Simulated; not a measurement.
Eigenvalues along a path: TiSe₂

```
CELL_PARAMETERS angstrom
3.55898 0.00000 0.00000
-1.77949 3.08217 0.00000
0.00000 0.00000 6.31797
ATOMIC_POSITIONS crystal
Ti 0.00000 0.00000 0.00000
Se 0.33333 0.66667 0.24043
Se 0.66667 0.33333 0.75957
```

The cell comes from a relaxation on PAW files under the same functional, begun from a database entry that needn't be the ground state.

All numbers are r²SCAN results (scalar-relativistic) from the program, with a Γ-centred 12×12×6 k mesh, Fermi–Dirac smearing of 0.05 eV, no spin polarisation. Methods: LAPW: all electrons, basis error target 0.5 meV/atom.

Path points, in fractions of the reciprocal vectors: Γ (0.000, 0.000, 0.000), M (0.500, 0.000, 0.000), K (0.333, 0.333, 0.000), A (0.000, 0.000, 0.500), L (0.500, 0.000, 0.500), H (0.333, 0.333, 0.500). Levels in eV from the Fermi level; bands 26 to 38, counted from the lowest band of the run. The gap is zero, the pressure -0.01 GPa.

```
# k(1/Å) point b26 b27 b28 b29 b30 b31 b32 b33 b34 b35 b36 b37 b38
0.000 Γ -14.44 -13.15 -5.29 -2.62 -2.62 -0.35 0.26 0.26 0.44 0.44 0.78 3.42 3.42
0.146 - -14.38 -13.13 -5.21 -2.77 -2.61 -0.40 -0.30 -0.15 0.59 0.82 0.95 3.20 3.37
0.291 - -14.22 -13.07 -5.00 -3.11 -2.57 -1.42 -0.61 -0.32 0.54 1.17 1.19 2.90 3.29
0.437 - -13.97 -12.99 -4.67 -3.50 -2.53 -2.50 -0.99 -0.63 0.43 1.36 1.39 2.89 3.26
0.582 - -13.66 -12.90 -4.28 -3.90 -3.40 -2.52 -1.27 -1.17 0.32 1.40 1.57 3.08 3.32
0.728 - -13.33 -12.83 -4.61 -3.89 -3.67 -2.55 -1.75 -1.43 0.23 1.38 1.70 3.25 3.42
0.874 - -13.05 -12.80 -5.13 -4.03 -3.23 -2.60 -2.27 -1.49 0.17 1.35 1.75 3.30 3.50
1.019 M -12.89 -12.86 -5.32 -4.08 -2.90 -2.62 -2.61 -1.51 0.15 1.34 1.76 3.31 3.52
1.103 - -12.88 -12.85 -5.30 -4.08 -2.89 -2.73 -2.51 -1.67 0.26 1.35 1.75 3.29 3.42
1.187 - -12.86 -12.84 -5.23 -4.07 -2.87 -2.83 -2.43 -2.05 0.50 1.36 1.72 3.17 3.25
1.271 - -12.83 -12.82 -5.11 -4.08 -2.90 -2.89 -2.48 -2.39 0.74 1.39 1.69 2.90 3.18
1.356 - -12.80 -12.79 -4.95 -4.08 -3.14 -2.92 -2.66 -2.41 0.93 1.44 1.65 2.68 3.07
1.440 - -12.78 -12.76 -4.76 -4.10 -3.56 -2.89 -2.66 -2.47 1.06 1.50 1.62 2.55 2.92
1.524 - -12.75 -12.73 -4.54 -4.12 -3.93 -2.81 -2.65 -2.57 1.12 1.56 1.61 2.52 2.76
1.608 K -12.73 -12.73 -4.37 -4.14 -4.14 -2.68 -2.68 -2.67 1.13 1.60 1.60 2.61 2.61
1.776 - -12.84 -12.72 -4.57 -4.14 -3.67 -2.91 -2.80 -2.30 1.10 1.52 1.60 2.42 3.00
1.944 - -13.09 -12.76 -4.40 -4.08 -3.35 -3.12 -2.67 -1.82 0.92 1.56 1.57 2.36 3.40
2.112 - -13.45 -12.84 -4.01 -3.91 -3.72 -2.70 -2.28 -1.27 0.73 1.49 1.64 2.42 3.50
2.280 - -13.83 -12.94 -4.48 -3.61 -2.94 -2.43 -1.67 -0.72 0.64 1.36 1.52 2.70 3.25
2.448 - -14.15 -13.05 -4.91 -3.21 -2.59 -1.62 -0.96 -0.35 0.63 1.18 1.29 3.00 3.07
2.617 - -14.36 -13.12 -5.19 -2.81 -2.60 -0.52 -0.31 -0.25 0.62 0.85 1.00 3.16 3.34
2.785 Γ -14.44 -13.15 -5.29 -2.62 -2.62 -0.35 0.26 0.26 0.44 0.44 0.78 3.42 3.42
2.856 - -14.43 -13.16 -5.25 -2.62 -2.62 -0.47 0.25 0.25 0.44 0.44 0.84 3.43 3.43
2.927 - -14.41 -13.20 -5.14 -2.62 -2.62 -0.78 0.24 0.24 0.44 0.44 0.96 3.45 3.45
2.998 - -14.37 -13.26 -4.96 -2.61 -2.61 -1.17 0.21 0.21 0.44 0.44 1.07 3.49 3.49
3.069 - -14.33 -13.32 -4.73 -2.61 -2.61 -1.58 0.19 0.19 0.44 0.44 1.16 3.53 3.53
3.140 - -14.28 -13.39 -4.48 -2.60 -2.60 -1.98 0.17 0.17 0.44 0.44 1.22 3.56 3.56
3.211 - -14.24 -13.44 -4.26 -2.60 -2.60 -2.29 0.15 0.15 0.44 0.44 1.25 3.58 3.58
3.282 A -14.23 -13.46 -4.16 -2.60 -2.60 -2.41 0.15 0.15 0.44 0.44 1.26 3.59 3.59
3.428 - -14.18 -13.43 -4.10 -3.03 -2.58 -2.01 -0.48 -0.22 0.60 0.78 1.45 3.29 3.51
3.573 - -14.02 -13.36 -3.95 -3.51 -2.55 -1.63 -1.45 -0.65 0.59 1.16 1.71 2.73 3.34
3.719 - -13.78 -13.24 -3.95 -3.76 -2.53 -2.42 -1.45 -0.99 0.47 1.40 1.79 2.47 3.18
3.864 - -13.49 -13.10 -4.32 -3.90 -2.91 -2.56 -1.51 -1.21 0.30 1.46 1.74 2.68 3.13
4.010 - -13.21 -12.96 -4.76 -4.32 -2.86 -2.63 -1.66 -1.29 0.14 1.42 1.73 3.10 3.15
4.156 - -13.02 -12.83 -5.20 -4.51 -2.86 -2.70 -1.65 -1.31 0.01 1.36 1.73 3.19 3.56
4.301 L -12.97 -12.77 -5.38 -4.55 -2.90 -2.72 -1.60 -1.30 -0.04 1.34 1.73 3.21 3.79
4.385 - -12.96 -12.77 -5.35 -4.54 -2.90 -2.75 -1.62 -1.46 0.07 1.35 1.72 3.14 3.78
4.469 - -12.93 -12.76 -5.28 -4.52 -2.90 -2.80 -1.82 -1.70 0.28 1.37 1.68 3.00 3.77
4.553 - -12.89 -12.75 -5.15 -4.47 -2.94 -2.89 -2.20 -1.82 0.51 1.40 1.62 2.88 3.73
4.638 - -12.84 -12.74 -4.98 -4.43 -3.15 -2.97 -2.42 -1.99 0.72 1.43 1.55 2.83 3.65
4.722 - -12.80 -12.73 -4.77 -4.38 -3.51 -3.04 -2.45 -2.16 0.91 1.43 1.46 2.88 3.53
4.806 - -12.76 -12.73 -4.53 -4.35 -3.87 -3.09 -2.41 -2.30 1.07 1.38 1.41 3.02 3.37
4.890 H -12.73 -12.73 -4.35 -4.35 -4.10 -3.10 -2.37 -2.37 1.14 1.37 1.37 3.20 3.20
5.058 - -12.78 -12.78 -4.60 -4.41 -3.60 -3.02 -2.37 -2.27 1.05 1.28 1.50 2.87 3.46
5.226 - -12.98 -12.88 -4.53 -4.45 -3.02 -2.76 -2.54 -1.93 0.96 1.20 1.57 2.69 3.36
5.394 - -13.29 -13.02 -4.35 -4.09 -2.83 -2.57 -2.30 -1.55 0.86 1.15 1.73 2.65 2.99
5.562 - -13.64 -13.18 -4.07 -3.72 -2.84 -2.27 -1.71 -1.35 0.77 1.19 1.88 2.63 2.79
5.730 - -13.95 -13.32 -3.88 -3.64 -2.59 -1.62 -1.53 -0.99 0.73 1.15 1.78 2.67 3.16
5.899 - -14.16 -13.42 -4.09 -3.10 -2.58 -1.94 -0.59 -0.33 0.66 0.81 1.49 3.21 3.48
6.067 A -14.23 -13.46 -4.16 -2.60 -2.60 -2.41 0.15 0.15 0.44 0.44 1.26 3.59 3.59
```

Run time: the run behind this (3 atoms in its input) took 1.7 min of wall time on one thread of Intel Xeon Platinum 8488C (Sapphire Rapids), with a peak memory of 0.93 GiB. Launch command: `dft run input.yaml --threads 1 --pin off --max-ram 3072MiB --backend cpu --events-out ev --progress --plain --runs-dir out`. The host was shared, and the program was a development build.
